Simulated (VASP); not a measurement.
Set up this calculation in VASP 6.6.1, as the native input.

```yaml
Task: single point
Functional: r2SCAN
Potentials_or_basis: VASP PAW PBE potentials, release 64 (Fe, S, H)
Cutoff: 520 eV
k_mesh: 3 × 4 × 5
Occupations: fermi-dirac, width 0.0427 eV
Spin: collinear spin, typed start
Starting_moments: "[4.0, 4.0, 0.0, 0.0, 0.0, 0.0, 0.0, 0.0] μB"
Hubbard_terms: Fe d U = 2.4 eV
Dipole_correction: no
Further_INCAR_settings: ALGO = Normal; EDIFF = 1e-07; NBANDS = 35
```

The system is FeHS2.

```xyz
8
Lattice="6.0731 0.0000 0.0000 0.0000 5.4519 0.0000 0.0000 0.0000 3.6830" Properties=species:S:1:pos:R:3 pbc="T T T"
Fe    0.0000    1.5810    0.0000
Fe    3.0365    3.8708    1.8415
S     2.1256    2.5896    0.0000
S     5.1621    2.8622    1.8415
S     3.9354    0.0382    0.0000
S     0.8988    5.4137    1.8415
H     3.2127    1.1994    0.0000
H     0.1761    4.2525    1.8415
```

The cell was built by a generator and needn't be a form met in nature.

These files were run (other wordings do the same):

POSCAR

```
FeHS2
1.0
    6.0730872000      0.0000000000      0.0000000000
    0.0000000000      5.4518777200      0.0000000000
    0.0000000000      0.0000000000      3.6829699900
Fe S H
2 4 2
Direct
    0.0000000000      0.2900000000      0.0000000000
    0.5000000000      0.7100000000      0.5000000000
    0.3500000000      0.4750000000      0.0000000000
    0.8500000000      0.5250000000      0.5000000000
    0.6480000000      0.0070000000      0.0000000000
    0.1480000000      0.9930000000      0.5000000000
    0.5290000000      0.2200000000      0.0000000000
    0.0290000000      0.7800000000      0.5000000000
```

INCAR.step1

```
SYSTEM = FeHS2
PREC = Accurate
ENCUT = 520
ISMEAR = -1
SIGMA = 0.0427
LREAL = .FALSE.
LASPH = .TRUE.
NELM = 150
ISPIN = 2
MAGMOM = 4 4 0 0 0 0 0 0
LMAXMIX = 4
LDAU = .TRUE.
LDAUTYPE = 2
LDAUL = 2 -1 -1
LDAUU = 2.4 0 0
LDAUJ = 0 0 0
NBANDS = 35
GGA = PE
ALGO = Normal
EDIFF = 1E-4
LWAVE = .TRUE.
LCHARG = .FALSE.
```

INCAR.step2

```
SYSTEM = FeHS2
PREC = Accurate
ENCUT = 520
EDIFF = 1E-7
ISMEAR = -1
SIGMA = 0.0427
LREAL = .FALSE.
LASPH = .TRUE.
NELM = 150
ALGO = Normal
ISIF = 2
LWAVE = .FALSE.
LCHARG = .TRUE.
ISPIN = 2
MAGMOM = 4 4 0 0 0 0 0 0
LORBIT = 11
LMAXMIX = 4
LDAU = .TRUE.
LDAUTYPE = 2
LDAUL = 2 -1 -1
LDAUU = 2.4 0 0
LDAUJ = 0 0 0
LDAUPRINT = 1
METAGGA = R2SCAN
LMIXTAU = .TRUE.
LELF = .TRUE.
LVHAR = .TRUE.
NBANDS = 35
ISTART = 1
```

KPOINTS

```
Automatic mesh
0
G
  3 4 5
  0 0 0
```

Potentials or basis: VASP PAW PBE potentials, release 64 (Fe, S, H).

Launch:

```sh
$ cat potpaw_PBE.64/Fe/POTCAR potpaw_PBE.64/S/POTCAR potpaw_PBE.64/H/POTCAR > POTCAR
$ cp INCAR.step1 INCAR
$ mpirun -np 1 vasp_std > vasp.out
$ cp INCAR.step2 INCAR
$ mpirun -np 1 vasp_std > vasp.out
```

It gave:

* Pressure: 2.2 GPa
* Largest force: 1.999 eV/Å
* Band gap on the k mesh: 0.21 eV, direct
* Net moment: 10.00 μB per cell
* Site moments: Fe +4.03; S +0.33, +0.30; H +0.00 μB
* Valence electrons inside the program's atomic spheres: Fe 6.54; S 3.78; H 0.60

Caveat: the PAW data sets were made with another functional, which shifts forces and pressure a little; an odd mesh through Γ misses points on the zone boundary, where band edges often lie.

Wall time 4.4 min on 1 thread of Intel(R) Xeon(R) 6975P-C (Granite Rapids), with other jobs on the host, peak memory 0.36 GiB.
